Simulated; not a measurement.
The elements of this relaxed trial crystal are hidden behind letters.

```
lattice vectors (Å)
   3.3247    0.0000    0.0000
  -1.6623    2.8793    0.0000
   0.0000    0.0000   18.2031
fractional positions
X 0.3333 0.6667 0.0552
X 0.6667 0.3333 0.9448
Z 0.6667 0.3333 0.6569
Z 0.0000 0.0000 0.5000
Z 0.3333 0.6667 0.3431
Z 0.6667 0.3333 0.1878
Z 0.3333 0.6667 0.8122
Q 0.0000 0.0000 0.0000
```

Computed with DFT PBE, scalar-relativistic, plane waves, PAW. Cutoff 420 eV, Γ-centred 12×12×2 mesh (8-atom cell), Gaussian smearing of 0.10 eV, no spin polarisation.

| Item | Value |
| --- | --- |
| Space group | P-3m1 (No. 164) |
| Conventional cell | a = 3.325 Å, c = 18.203 Å |
| Volume per atom | 21.78 Å³ |
| Density | 7.04 g/cm³ |
| Energy over the elements | +0.17 eV/atom |
| Gap on the 12×12×2 mesh of the 8-atom cell | 0 eV (a metal) |

Energies are uncorrected and count from the elements' standard states at the same level.

Question: X is a d-block element of period 4, Z is a p-block element of period 5 and Q is a p-block element of period 2. Which elements are they?

Answer: X = Zn, Z = Sn, Q = N, so the formula is Zn2Sn5N. Density times volume gives a mean mass of 7.04 × 21.78/1.6605 = 92.3 u per atom, and this set has 92.3 u. Around Zn lie 3 N at 2.17 Å, 3 Zn at 2.78 Å and 3 Sn at 3.08 Å; Sn on a site of symmetry 3m is surrounded by 12 Sn at 3.32–3.44 Å; N is surrounded by 6 Zn at 2.17 Å; 2 more sites not described. Other sets within the hints have nearly the same mass, so mass alone doesn't settle it; this one was computed.

A structure relaxed within its symmetry needn't be a true minimum. Another cell of the same search, in Pm, lies 45 meV/atom lower, so this cell isn't the stable form at this level.

Time and hardware: 3 of the runs behind this (PBE cell relaxation; inputs of 8 atoms) needed 18 s to 9.7 min of wall time each, on one thread of Intel Xeon 6975P-C (Granite Rapids). Launch command: `dft run input.yaml --threads 1 --pin off --max-ram 2560MiB --backend cpu --events-out ev --progress --plain --runs-dir out`. The hosts were shared, and the program was a development build.
